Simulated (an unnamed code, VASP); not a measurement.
# One calculation of Li3H8, two programs

INCAR

```
PREC     = Accurate       # precision mode
ENCUT    = 600            # plane-wave cutoff, eV
EDIFF    = 1E-6           # SCF threshold, eV
ISMEAR   = 0              # smearing method
SIGMA    = 0.1            # smearing width, eV
LREAL    = False          # projectors in reciprocal space
LASPH    = True           # aspherical terms in the spheres
NELM     = 100            # most SCF steps
ALGO     = Normal         # electronic algorithm
ISIF     = 3              # what is computed and relaxed
LWAVE    = False          # write WAVECAR
LCHARG   = False          # write CHGCAR
GGA      = PE             # functional
IBRION   = 2              # ionic algorithm
NSW      = 90             # ionic steps
EDIFFG   = -0.04          # ionic threshold
```

KPOINTS

```
regular mesh
0
Gamma
  6 6 6
```

The input POSCAR:

```
Li3H8
1.0
    3.0259318500      1.7470225700      5.3694405400
   -3.0259318500      1.7470225700      5.3694405400
    0.0000000000     -3.4940451400      5.3694405400
Li H
3 8
Direct
    0.5432571900      0.5432571900      0.5432571900
    0.4567428100      0.4567428100      0.4567428100
    0.0000000000      0.0000000000      0.0000000000
    0.0000000000      0.0000000000      0.5000000000
    0.5000000000      0.0000000000      0.0000000000
    0.0000000000      0.5000000000      0.0000000000
    0.7832253300      0.7832253300      0.7832253300
    0.2167746700      0.2167746700      0.2167746700
    0.5000000000      0.5000000000      0.0000000000
    0.0000000000      0.5000000000      0.5000000000
    0.5000000000      0.0000000000      0.5000000000
```

Input for the unnamed code:

```yaml
crystal:
  lattice:
    - [3.02593185, 1.74702257, 5.36944054]
    - [-3.02593185, 1.74702257, 5.36944054]
    - [0.0, -3.49404514, 5.36944054]
  atoms:
    - { symbol: Li, position: [0.54325719, 0.54325719, 0.54325719] }
    - { symbol: Li, position: [0.45674281, 0.45674281, 0.45674281] }
    - { symbol: Li, position: [0.0, 0.0, 0.0] }
    - { symbol: H, position: [0.0, 0.0, 0.5] }
    - { symbol: H, position: [0.5, 0.0, 0.0] }
    - { symbol: H, position: [0.0, 0.5, 0.0] }
    - { symbol: H, position: [0.78322533, 0.78322533, 0.78322533] }
    - { symbol: H, position: [0.21677467, 0.21677467, 0.21677467] }
    - { symbol: H, position: [0.5, 0.5, 0.0] }
    - { symbol: H, position: [0.0, 0.5, 0.5] }
    - { symbol: H, position: [0.5, 0.0, 0.5] }
basis:
  ecutwfc: 420
kpoints:
  mp_grid: { grid: [6, 6, 6] }
hamiltonian:
  xc: pbe
scf:
  occupations: { method: gaussian, width: 0.1 }
  lower_state_search: "off"
output:
  forces: true
  stress: true
  eigenvalues: true
relax:
  adjacent_minimum: "off"
  f_tol: 0.04
  max_steps: 70
  cell: { stress_tol: 0.4 }
```

Alike in both runs: task relaxation of cell and atoms; functional PBE; k mesh 6 × 6 × 6; occupations gaussian, width 0.1 eV; no spin polarisation.

```csv
,VASP,unnamed code
version,VASP 6.6.1,unnamed code
potentials or method,"VASP PAW PBE potentials, release 64 (Li_sv, H)","scalar-relativistic, plane waves, PAW"
plane-wave cutoff (eV),600,420
valence electrons in the cell,17,17
```

```csv
,VASP,unnamed code,unnamed code less VASP
"gap on the k mesh at the Fermi level, each at its own relaxed structure (eV)",none,none,-
relaxed volume (Å³/atom),6.90,7.06,+0.159
relaxed cell length with the largest relative difference (Å),5.527,5.609,+0.0817
energy change over the relaxation (meV/atom),-993,-993,-0.2
```

A gap of «none» marks a metal or a gap that the smearing closes.

Caveats: the cutoff is under 1.25 times the usual one of these potentials, so pressure, stress and relaxed cells hold a basis-set (Pulay) error (VASP); the volume moved by over 15 % (VASP).

Time and hardware:

- unnamed code: 48 s of wall time on 1 thread of an Intel Xeon at 2.7 GHz, started by `dft run input.yaml --threads 1 --pin off --max-ram 2560MiB --backend cpu --events-out ev --progress --plain --runs-dir out`.

Each time is that of a single run on a host shared with other jobs, which can slow it. The unnamed code's time covers its whole relaxation, of 9 steps. The unnamed code was a development build. These times show the scale of the cost.
